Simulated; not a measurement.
**ZnCdS₂ and its competing phases**

All numbers below come from DFT PBE, scalar-relativistic, plane waves, PAW. All cells share a 420 eV cutoff and Γ-centred k meshes spaced at most about 0.3 Å⁻¹ (2π included). No spin polarisation.

Formation energies are uncorrected and refer to the elements' standard structures at the same level.

Temperature and zero-point effects are left out. The reference form of S is held partly by dispersion forces, which this level lacks.

The competitors are the elements and 10 reference phases of this chemical system (from databases or known types, among them Cd2S, CdS, CdS2, Zn3Cd, Zn3CdS4, ZnCd3S4, ZnCdS2, ZnS), relaxed at the same level; other known phases may be missing.

The candidate was reached from: Zn/Cd ordered on a cell of ZnS.

```xyz
8
Lattice="4.0056 0.0000 0.0000 -2.0028 3.4690 0.0000 0.0000 0.0000 13.2486" Properties=species:S:1:pos:R:3 pbc="T T T"
Zn    0.0000    2.3126    3.3093
Zn    2.0028    1.1563    9.9336
Cd    0.0000    0.0000    0.0349
Cd    0.0000    0.0000    6.6592
S     0.0000    0.0000    2.5887
S     0.0000    0.0000    9.2130
S     0.0000    2.3126    5.6596
S     2.0028    1.1563   12.2839
```

The lowest competing mixture at this composition:

```
phase       space group  source  share of atoms  ΔE_f (eV/atom)
  CdS  P6_3mc (No. 186)     COD          0.5000          -0.660
  ZnS   F-43m (No. 216)     COD          0.5000          -0.822
```

Question: What are the hull's energy here, the candidate's formation energy and its margin?

Answer: The hull lies at -0.741 eV/atom, the weighted sum of the last column. The candidate has -0.708 eV/atom, which is 33 meV/atom above it. The candidate matches no cell in the subsets of the Crystallography Open Database and the Materials Project at hand. That margin is within the range where metastable phases are often made. Whether it is a true minimum wasn't tested by phonons.
